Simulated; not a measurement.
Here is an unrelaxed guess for BAs.

Space group P1 (No. 1). a = 3.508 Å, b = 3.508 Å, c = 3.644 Å, α = 96.34°, β = 96.34°, γ = 100.96°
| atom | site | symmetry | x | y | z |
| --- | --- | --- | --- | --- | --- |
| B | 1a | 1 | 0.9605 | 0.0395 | 0.5000 |
| B | 1a | 1 | 0.4634 | 0.6352 | 0.9157 |
| As | 1a | 1 | 0.0395 | 0.9605 | 0.0000 |
| As | 1a | 1 | 0.6352 | 0.4634 | 0.4157 |

Computed with an electronic-structure code, DFT PBE, scalar-relativistic, plane waves, PAW. Settings: cutoff 420 eV, Γ-centred mesh 6×6×6 on the computed 4-atom cell, Gaussian smearing of 0.10 eV; no spin polarisation.

Energies over the elements count from the elements' standard structures at the same level, with no fitted energy shifts.

**Question.** Estimate its pressure, forces and energy as it stands.

**Answer.** The pressure is 46.1 GPa (the mean over three directions, positive in compression), the largest force is 2.81 eV/Å, and the energy is +1.28 eV/atom against the elements. The shortest distance is 1.87 Å.

**Question.** How much does it gain on relaxing, and where does it end?

**Answer.** Relaxing gains about 1.3 eV/atom in 23 ionic steps and ends at −0.027 eV/atom on the finer mesh. The symmetry goes from P1 (No. 1) to F-43m (No. 216), and the primitive cell from 4 to 2 atoms. The end has the zinc blende type. The volume per atom grows by 28.2 %, from 10.8 to 13.9 Å³. The shortest distance goes from 1.87 Å (B–As) to 2.08 Å (B–As). Conventional cell: a = 4.809 Å. B is surrounded by 4 As at 2.08 Å; around As lie 4 B at 2.08 Å.

The last run used a 10×10×10 mesh for its 2-atom cell and Gaussian smearing of 0.02 eV. The reference form of As is held partly by dispersion forces, which this level lacks. The relaxation can't lower the symmetry of the start. A later test with randomly moved atoms came back to the same energy, though modes that don't fit the test's cell weren't probed.

Wall-clock times, where recorded: PBE single point (4 atoms), 11 s; PBE cell relaxation (2 runs, 2 to 4 atoms), 4.1 s to 5.1 min each. They ran on one thread of Arm Neoverse V1. Launch command: `dft run input.yaml --threads 1 --pin off --max-ram 2560MiB --backend cpu --events-out ev --progress --plain --runs-dir out`. This isn't a like-for-like benchmark. The hosts were shared with other jobs. The program was a development build.
